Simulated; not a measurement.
# GaBi: the band gap up the ladder of functionals

The task here is to estimate one member of a computed series from the others.

Program: an electronic-structure code. PAW datasets, plane waves. Spin-unpolarised throughout. Whether this structure exists isn't addressed.

**The system as given**

The cell was relaxed beforehand with r2SCAN.

The symmetry is F-43m (No. 216, cubic); a = 6.358 Å in the conventional setting, 32.12 Å³ an atom. Near Ga stand 4 Bi at 2.75 Å; near Bi stand 4 Ga at 2.75 Å.

The structure in full:

Space group F-43m (No. 216). a = 6.358 Å, b = 6.358 Å, c = 6.358 Å, α = 90.00°, β = 90.00°, γ = 90.00°
| atom | site | symmetry | x | y | z |
| --- | --- | --- | --- | --- | --- |
| Ga | 4a | -43m | 0.0000 | 0.0000 | 0.0000 |
| Bi | 4d | -43m | 0.2500 | 0.2500 | 0.7500 |

Set-up of the first run:

Contents of input.yaml:

```yaml
crystal:
  lattice:
    - [0.0, 3.1789070363, 3.1789070363]
    - [3.1789070363, 0.0, 3.1789070363]
    - [3.1789070363, 3.1789070363, 0.0]
  atoms:
    - { symbol: Ga, position: [0.0, 0.0, 0.0] }
    - { symbol: Bi, position: [0.25, 0.25, 0.25] }
kpoints:
  mp_grid: { grid: [8, 8, 8] }
  band_path:
    path:
      - [[0.0, 0.0, 0.0], [-0.5, -0.5, -2.17188770406e-33], [-0.375, -0.375, 0.25]]
      - [[-0.375, 1.270554530278e-17, 0.375], [0.0, 0.0, 0.0], [-8.913842947802e-19, -8.913842947802e-19, 0.5], [-0.5, -0.25, 0.25], [-0.5, -0.5, -2.17188770406e-33]]
    npoints: 10
hamiltonian:
  xc: pbe
scf:
  occupations: { method: fermi_dirac, width: 0.02 }
  n_extra_bands: 4
output:
  forces: true
  stress: true
  eigenvalues: true
  write_density: true
  write_potential: true
  elf: true
  volumetric_format: npy
```

The run is started by

```bash
> dft run input.yaml --threads 2 --pin off --max-ram 2211MiB --backend cpu --events-out ev --progress --plain --runs-dir out
```

Steps of the session up to this table: PBE band path; r2SCAN; Single point with HSE06; Single point with PBE+SOC; Single point with PBE0; LDA; HSE06+SOC.

One of the session's tables, all rows but one given; the rest of the session is left out.

| level | gap (eV) |
| --- | --- |
| PBE | -0.38 |
| r2SCAN | -0.16 |
| HSE06 | 0.00 |
| PBE+SOC | -0.90 |
| PBE0 | 0.00 |
| LDA | ? |
| HSE06+SOC | -0.56 |

Q: Estimate the row for LDA from the others.

**Answer.** gap (eV): -0.47. In the column «gap (eV)» it lies between HSE06+SOC (-0.56) and PBE (-0.38).

Meshes: PBE 8×8×8, r2SCAN 8×8×8, HSE06 6×6×6, PBE+SOC 8×8×8, PBE0 6×6×6, LDA 8×8×8, HSE06+SOC 4×4×4.

In words: No level opens a gap.

Caveats from the session: Warnings in the runs' records: filled band counts differ across k points, stress exchange threshold loose, stress scf threshold loose.

Time and hardware: 7 timed runs behind this (inputs of 2 atoms) took 2.7 s to 2.6 min of wall time each (median 14 s), on 2 threads of Arm Neoverse V1. For example: LDA single point, 2.7 s; PBE band structure, 4.2 s; r2SCAN single point, 7.2 s; PBE0 single point, 56 s; HSE06 single point, 94 s. This isn't a like-for-like benchmark. The hosts were shared, and the program was a development build.
